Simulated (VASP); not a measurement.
# CoSi (Pm-3m) in VASP: notebook, part 2 of 2

VASP 6.6.1.

**3. Relaxation of cell and atoms, PBE, collinear spin, ferromagnetic start**

This run uses another cell than the first one, of 11.21 Å³/atom, 1.030 times its volume.

Input file INCAR:

```
SYSTEM = CoSi
PREC = Normal
ENCUT = 520
EDIFF = 1E-4
ISMEAR = 0
SIGMA = 0.15
LREAL = .False.
LASPH = .True.
NELM = 60
ALGO = Fast
ISIF = 3
LWAVE = .False.
LCHARG = .False.
ISPIN = 2
MAGMOM = 2 0
LORBIT = 11
LMAXMIX = 4
GGA = PE
IBRION = 2
NSW = 24
EDIFFG = -0.08
```

Input file KPOINTS:

```
regular mesh
0
Gamma
  7 7 7
  0 0 0
```

Input file POSCAR:

```
CoSi
1.0
    2.8200000000      0.0000000000      0.0000000000
    0.0000000000      2.8200000000      0.0000000000
    0.0000000000      0.0000000000      2.8200000000
Co Si
1 1
Direct
    0.0000000000      0.0000000000      0.0000000000
    0.5000000000      0.5000000000      0.5000000000
```

Potentials or basis: VASP PAW PBE potentials, release 64 (Co, Si).

Run with:

```sh
$ cat potpaw_PBE.64/Co/POTCAR potpaw_PBE.64/Si/POTCAR > POTCAR
$ mpirun -np 1 vasp_std > vasp.out
```

It took 9.1 s on 1 thread of Intel Xeon 6975P-C (Granite Rapids), shared host; peak memory 0.12 GiB.

The run converged. Its results:

| Item | Value |
| --- | --- |
| Free energy | -13.2971 eV |
| Relaxed volume | 10.79 Å³/atom |
| Relaxed cell | a = 2.784 Å, b = 2.784 Å, c = 2.784 Å, α = 90.00°, β = 90.00°, γ = 90.00° |
| Space group after relaxing (to 0.05 Å) | Pm-3m (No. 221) |
| Energy gained by relaxing | 11.0 meV/atom |
| Ionic steps | 3 |
| Pressure after relaxing | -1.1 GPa |
| Band gap on the k mesh | none (metal or under the smearing width) |
| Net moment | 0.72 μB per cell |
| Site moments | Co +0.71; Si +0.02 μB |
| Valence electrons inside the program's atomic spheres | Co 8.59; Si 1.57 |

The path:
```tsv
step	energy change (eV)	largest force (eV/Å)	pressure (GPa)	volume (Å³)
1	0.0000	0.0000	-9.28	22.43
2	0.0260	0.0000	13.86	20.38
3	-0.0220	0.0000	-1.13	21.59
```

Final structure:
```
CELL_PARAMETERS angstrom
2.78435 0.00000 0.00000
0.00000 2.78435 0.00000
0.00000 0.00000 2.78435
ATOMIC_POSITIONS crystal
Co 0.00000 0.00000 0.00000
Si 0.50000 0.50000 0.50000
```

Levels at points of the mesh, in eV from the Fermi level:
Spin up:
| k point | band 3 | band 4 | band 5 | band 6 | band 7 | band 8 | band 9 | band 10 | band 11 |
| --- | --- | --- | --- | --- | --- | --- | --- | --- | --- |
| (0.00, 0.00, 0.00) | -4.27 | -1.70 | -1.70 | -1.70 | 2.94 | 2.94 | 2.94 | 7.34 | 7.34 |
Spin down:
```csv
k point,band 3,band 4,band 5,band 6,band 7,band 8,band 9,band 10
"(0.00, 0.00, 0.00)",-3.50,-1.22,-1.22,-1.22,2.98,2.98,2.98,7.69
```

**4. Relaxation of cell and atoms, PBE, collinear spin, ferromagnetic start**

This run uses another cell than the first one, of 12.93 Å³/atom, 1.188 times its volume.

INCAR is that of step 3.

KPOINTS is that of step 3.

Input file POSCAR:

```
CoSi
1.0
    2.9573307900      0.0000000000      0.0000000000
    0.0000000000      2.9573307900      0.0000000000
    0.0000000000      0.0000000000      2.9573307900
Co Si
1 1
Direct
    0.0000000000      0.0000000000      0.0000000000
    0.5000000000      0.5000000000      0.5000000000
```

Potentials or basis: VASP PAW PBE potentials, release 64 (Co, Si).

Run with:

```sh
$ cat potpaw_PBE.64/Co/POTCAR potpaw_PBE.64/Si/POTCAR > POTCAR
$ mpirun -np 1 vasp_std > vasp.out
```

OUTCAR:

```text
SYSTEM = CoSi
   PREC = Normal
   ENCUT = 520
   EDIFF = 1E-4
   ISMEAR = 0
   LREAL = .False.
   LASPH = .True.
   NELM = 60
   ISIF = 3
   ISPIN = 2
   LORBIT = 11
   GGA = PE
   IBRION = 2
   NSW = 24
   EDIFFG = -0.08

 ion  position               nearest neighbor table
   1  0.000  0.000  0.000-   2 2.56   2 2.56   2 2.56   2 2.56   2 2.56   2 2.56   2 2.56   2 2.56

   2  0.500  0.500  0.500-   1 2.56   1 2.56   1 2.56   1 2.56   1 2.56   1 2.56   1 2.56   1 2.56

  LATTYP: Found a simple cubic cell.
 ALAT       =     2.9573307900

  Lattice vectors:

 A1 = (   2.9573307900,   0.0000000000,   0.0000000000)
 A2 = (   0.0000000000,   2.9573307900,   0.0000000000)
 A3 = (   0.0000000000,   0.0000000000,   2.9573307900)

Analysis of symmetry for initial positions (statically):
=====================================================================
 Subroutine PRICEL returns:
 Original cell was already a primitive cell.

[... 977 lines left out ...]

  energy without entropy =      -13.26218576  energy(sigma->0) =      -13.27157681

 E-fermi :  12.8596     XC(G=0): -12.9781

 val. band max:       12.7818205868   @ k =   0.2857   0.0000   0.0000
 cond. band min:      12.9485779631   @ k =   0.2857   0.2857   0.0000
 fundamental gap:      0.1667573763
 Fermi energy:        12.8595846157

 spin component 1

 k-point     1 :       0.0000    0.0000    0.0000
  band No.  band energies     occupation
      1      -1.3658      1.00000
      2       9.1133      1.00000
      3       9.1133      1.00000
      4      11.6106      1.00000
      5      11.6106      1.00000
      6      11.6106      1.00000
      7      15.9557      0.00000
      8      15.9557      0.00000
      9      15.9557      0.00000
     10      20.5306      0.00000
     11      20.5306      0.00000
[... 576 lines left out ...]
  FREE ENERGIE OF THE ION-ELECTRON SYSTEM (eV)
  ---------------------------------------------------
  free  energy   TOTEN  =       -13.2809678639 eV

  energy  without entropy=      -13.2621857628  energy(sigma->0) =      -13.27157681

 reached required accuracy - stopping structural energy minimisation

 total charge

# of ion       s       p       d       tot
------------------------------------------
    1        0.443   0.590   7.601   8.634
    2        0.706   0.866   0.000   1.572
--------------------------------------------------
tot          1.149   1.456   7.601  10.206

 magnetization (x)

# of ion       s       p       d       tot
------------------------------------------
    1        0.000  -0.000   0.018   0.018
    2        0.000   0.000   0.000   0.000
--------------------------------------------------
tot          0.000   0.000   0.018   0.019
```

OSZICAR:

```text
N       E                     dE             d eps       ncg     rms          rms(c)
DAV:   1     0.415915076008E+02    0.41592E+02   -0.54896E+03   896   0.116E+03
DAV:   2    -0.123451137726E+02   -0.53937E+02   -0.51037E+02   883   0.202E+02
[... 65 lines left out ...]
RMM:   2    -0.139579126029E+02   -0.40889E+00   -0.24055E+00   880   0.214E+01    0.715E+00
RMM:   3    -0.132909969449E+02    0.66692E+00   -0.97481E-01   880   0.167E+01    0.124E+00
RMM:   4    -0.132814005832E+02    0.95964E-02   -0.18527E-02   884   0.166E+00    0.239E-01
RMM:   5    -0.132812519188E+02    0.14866E-03   -0.57780E-03   878   0.101E+00    0.216E-01
RMM:   6    -0.132809208138E+02    0.33110E-03   -0.15525E-03   861   0.493E-01    0.452E-02
RMM:   7    -0.132809678639E+02   -0.47050E-04   -0.40061E-04   688   0.201E-01
   7 F= -.13280968E+02 E0= -.13271577E+02  d E =-.359119E+00  mag=     0.0188
```

It took 15 s on 1 thread of Intel Xeon 6975P-C (Granite Rapids), shared host; peak memory 0.13 GiB.

What came out:

| Property | Result |
| --- | --- |
| Free energy | -13.2810 eV |
| Relaxed volume | 10.68 Å³/atom |
| Relaxed cell | a = 2.775 Å, b = 2.775 Å, c = 2.775 Å, α = 90.00°, β = 90.00°, γ = 90.00° |
| Space group after relaxing (to 0.05 Å) | Pm-3m (No. 221) |
| Energy gained by relaxing | 179.6 meV/atom |
| Ionic steps | 7 |
| Pressure after relaxing | 0.9 GPa |
| Band gap on the k mesh | none (metal or under the smearing width) |
| Net moment | 0.02 μB per cell |
| Valence electrons inside the program's atomic spheres | Co 8.63; Si 1.57 |

Step by step:
```
step  energy change (eV)  largest force (eV/Å)  pressure (GPa)  volume (Å³)
   1              0.0000                0.0000          -22.89        25.86
   2              0.6415                0.0000           33.57        19.55
   3             -0.3087                0.0000          -13.03        22.72
   4             -0.3566                0.0000           -1.78        21.70
   5             -0.3585                0.0000           -2.33        21.56
   6             -0.3316                0.0000           10.48        20.54
   7             -0.3591                0.0000            0.88        21.36
```

Final structure:
```yaml
crystal:
  lattice:
    - [2.77474, 0.00000, 0.00000]
    - [0.00000, 2.77474, 0.00000]
    - [0.00000, 0.00000, 2.77474]
  atoms:
    - { symbol: Co, position: [0.00000, 0.00000, 0.00000] }
    - { symbol: Si, position: [0.50000, 0.50000, 0.50000] }
```

Caveat: the starting moments collapsed, and a magnetic state may lie lower; the volume moved by over 15 % at a fixed basis, so the end points are rough.
